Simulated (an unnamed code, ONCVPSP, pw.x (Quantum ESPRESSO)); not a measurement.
# From atom to crystal: ONCV potential for tungsten (W)

* Element: W (Z = 74)
* Generator: ONCVPSP 4.0.1.1 (patched build)
* Type: optimised norm-conserving Vanderbilt (ONCV)
* Functional: PBEsol
* Relativity: scalar-relativistic
* Frozen core: [Xe] 4f14
* Valence charge: 6
* Reference configuration: 5d4 6s2
* Partial waves: 6s: rc 2.80 bohr, ncon 4, nbas 7, qcut 2.4 1/bohr, 2 projectors, debl 1 Ha; p scattering state at 0.07 Ha: rc 3.00 bohr, ncon 4, nbas 8, qcut 2.9 1/bohr, 2 projectors, debl 3.5 Ha; 5d: rc 2.60 bohr, ncon 5, nbas 9, qcut 7.7 1/bohr, 2 projectors, debl 0.5 Ha
* Local potential: polynomial inside 2.60 bohr (lpopt 5, dvloc0 6 Ha)
* Core correction: Teter function, fcfact 3, rcfact 1.4

In the p channel the program set the typed energies aside and used 0.050, 3.550 Ha.

Crystal test: fcc W in pw.x 7.5, no spin, 14³ k-points, Fermi–Dirac smearing 0.01 Ry, cutoffs 50/200 Ry. The reference is all-electron LAPW (unnamed code) with the same functional, mesh and smearing; V0 and B0 come from Birch–Murnaghan fits to the pressures at five volumes. Errors are pseudo minus all-electron; Δ is the rms difference of the E(V) curves that follow from these fits, minima aligned, over ±6 % about the mean V0. Mesh and smearing are coarse, so the numbers serve the comparison and aren't converged zero-temperature values; the lattice is a test structure that the element need not adopt.

All-electron: a0 = 4.000 Å (V0 = 16.00 Å³/atom), B0 = 298.8 GPa.

Q: How far does the potential miss the all-electron equation of state?

A: mean pressure error (GPa): +14.57; a0 (Å): 4.058; a0 error (%): +1.44; B0 error (%): +2.0; Δ (meV/atom): 46.8. The largest radius (3.00 bohr) exceeds half the bond length (2.67 bohr), so the spheres overlap, which is one possible source of error among others. This is a poor potential for the solid.

```csv
V (Å³/atom),P all-electron (GPa),P pseudo (GPa)
15.195,17.15,35.25
15.595,8.12,24.22
15.995,0.14,14.50
16.395,-6.90,5.93
16.795,-13.11,-1.62
```

Q: At the middle volume, how do free energy and pressure move when the wave cutoff is lowered (ecutrho kept at four times it)?

A:

```tsv
cutoff (Ry)	shift of F (meV/atom)	shift of P (GPa)
22	+764.0	-33.88
30	+40.8	-2.84
40	+2.0	+0.04
```

The run at the middle volume (104 k-points, 9 iterations) took about 7.7 s on one core of a shared host (AMD EPYC 7R43 64-Core Processor, 256 threads, 1004 GiB, load 74).
